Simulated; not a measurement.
The elements of this relaxed trial crystal are hidden behind letters.

```
lattice vectors (Å)
   3.8685    0.0000    0.0000
  -1.9343    3.3503    0.0000
   0.0000    0.0000    4.4472
fractional positions
X 0.6667 0.3333 0.2500
X 0.3333 0.6667 0.7500
Z 0.6667 0.3333 0.7500
Z 0.3333 0.6667 0.2500
```

Method: DFT PBE, scalar-relativistic, plane waves, PAW. The final run on the 4-atom cell used 420 eV, a Γ-centred 12×12×10 mesh, 0.10 eV smearing and no spin polarisation.

```
Space group                                 : P6_3/mmc (No. 194)
Conventional cell                           : a = 3.869 Å, c = 4.447 Å
Volume per atom                             : 14.41 Å³
Density                                     : 3.38 g/cm³
Formation energy                            : +0.23 eV/atom
Gap on the 12×12×10 mesh of the 4-atom cell : 0 eV (a metal)
```

Energies are uncorrected and count from the elements' standard states at the same level.

Question: X is a d-block element of period 4 and Z is a p-block element of period 2. Which elements are they?

Answer: X = Ti, Z = B, so the formula is TiB. Density times volume gives a mean mass of 3.38 × 14.41/1.6605 = 29.3 u per atom, and this set has 29.3 u. Among the elements that the hints allow, noble gases aside, only these give it. Around Ti lie 5 B at 2.22–2.23 Å; B has 5 Ti at 2.22–2.23 Å.

Symmetry constrained the relaxation, so the result can be a saddle point.

Wall-clock times with 4 atoms in the input, where recorded: PBE single point (2 runs), 4.2 to 14 s each; PBE cell relaxation (2 runs), 65 s each. They ran on one thread of Intel Xeon at 2.5 GHz (Skylake/Cascade Lake). Each time covers all that its run computed. The hosts were shared, so the times are rough. The program was a development build.
